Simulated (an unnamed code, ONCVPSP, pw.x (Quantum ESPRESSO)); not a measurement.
## What a changed setting does to a pw.x run (bcc C)

Potential: optimised norm-conserving Vanderbilt (ONCV), ONCVPSP 4.0.1.1 (patched build), PBEsol; core [He], reference 2s2 2p1.75; waves: 2s: rc 1.15 bohr, ncon 4, nbas 8, qcut 6.5 1/bohr, 2 projectors, debl 3.8 Ha; 2p: rc 1.85 bohr, ncon 4, nbas 7, qcut 8.1 1/bohr, 2 projectors, debl 3.2 Ha; d scattering state at 0.37 Ha: rc 1.40 bohr, ncon 3, nbas 6, qcut 7.1 1/bohr, 2 projectors, debl 1.4 Ha; local part: polynomial inside 0.90 bohr (lpopt 5, dvloc0 1 Ha); core correction: Teter function, fcfact 1.5, rcfact 1.45.

The reference run (k-mesh 18³, cutoffs 100/400 Ry, Fermi–Dirac 0.01 Ry, mixing_beta 0.4, conv_thr 1e-9, no spin) gives 3.48 GPa at 6.314 Å³/atom, where all-electron LAPW gives 4.37 GPa. This run, with its own iteration cap, changes ecutrho/ecutwfc to 1, a wrong or extreme entry chosen on purpose.

```
&control
  calculation='scf', prefix='x', pseudo_dir='./', outdir='./tmp', tstress=.true., disk_io='none'
/
&system
  ibrav=0, nat=1, ntyp=1, ecutwfc=100, ecutrho=100, nbnd=9,
  occupations='smearing', smearing='fd', degauss=0.01
/
&electrons
  conv_thr=1e-09, mixing_beta=0.4, electron_maxstep=70
/
ATOMIC_SPECIES
C 1.0 C.UPF
CELL_PARAMETERS angstrom
  -1.16434459 1.16434459 1.16434459
  1.16434459 -1.16434459 1.16434459
  1.16434459 1.16434459 -1.16434459
ATOMIC_POSITIONS crystal
C 0.0000 0.0000 0.0000
K_POINTS automatic
18 18 18 0 0 0
```

```bash
pw.x < C.scf.in > C.scf.out
```

How does the run end?

It stops with "set_cutoff: ecutrho <= ecutwfc?!?".

```
Error in routine set_cutoff (1):
     ecutrho <= ecutwfc?!?
```

The run took about 0.6 s on one core of a shared host (AMD EPYC 7B13, 96 threads, 756 GiB, load 53).

The version of Quantum ESPRESSO was 7.5.
